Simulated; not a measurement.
YbB6: what a change of kpoints.mp_grid.grid, hamiltonian.pseudopotentials, magnetization does

All numbers are calculated (PBEsol, no spin polarisation, no spin-orbit coupling; PAW set soft_2, 420 eV, k-mesh 8×8×8), not measured. These are the settings of the reference run.

Cell:

```xyz
7
Lattice="4.0970 0.0000 0.0000 0.0000 4.0970 0.0000 0.0000 0.0000 4.0970" Properties=species:S:1:pos:R:3 pbc="T T T"
Yb    0.0000    0.0000    0.0000
B     0.8201    2.0485    2.0485
B     3.2768    2.0485    2.0485
B     2.0485    2.0485    0.8201
B     2.0485    2.0485    3.2768
B     2.0485    0.8201    2.0485
B     2.0485    3.2768    2.0485
```

The reference run of this cell is solved again as a single point with these keys changed:

| key | reference run | changed run |
| --- | --- | --- |
| kpoints.mp_grid.grid | [8, 8, 8] | [3, 3, 3] |
| hamiltonian.pseudopotentials | not typed | {kind: paw_fr} |
| magnetization | not typed | {noncollinear: true, spin_orbit: true} |

**Question.** How far do the results move?

**Answer.** 

| quantity | reference run | changed run |
| --- | --- | --- |
| pressure (GPa) | 0.0 | -1.2 |
| largest force (eV/Å) | 0.00 | 0.11 |
| gap on the mesh (eV) | 0.02 | 0.12 |

The Hamiltonian isn't the same, so energies aren't compared. It took 15 iterations. A gap taken on a mesh is an upper bound, since the band edges can lie between its points.

Caveats: the reference run: 4f shell without a U, which puts 4f levels too near the Fermi level; a single point, atoms not relaxed again; semilocal functionals make gaps too small and can close them.

Of two timed runs behind this (inputs of 7 atoms), the shorter took 2.7 s of wall time and the longer 3 s, on 8 threads of Arm Neoverse N1. Of these: PBEsol cell relaxation, 3 s. Launch command: `dft run input.yaml --threads 8 --pin off --max-ram 14336MiB --backend cpu --events-out ev --progress --plain --runs-dir out`. The hosts were shared, so the times are rough. The program was a development build.
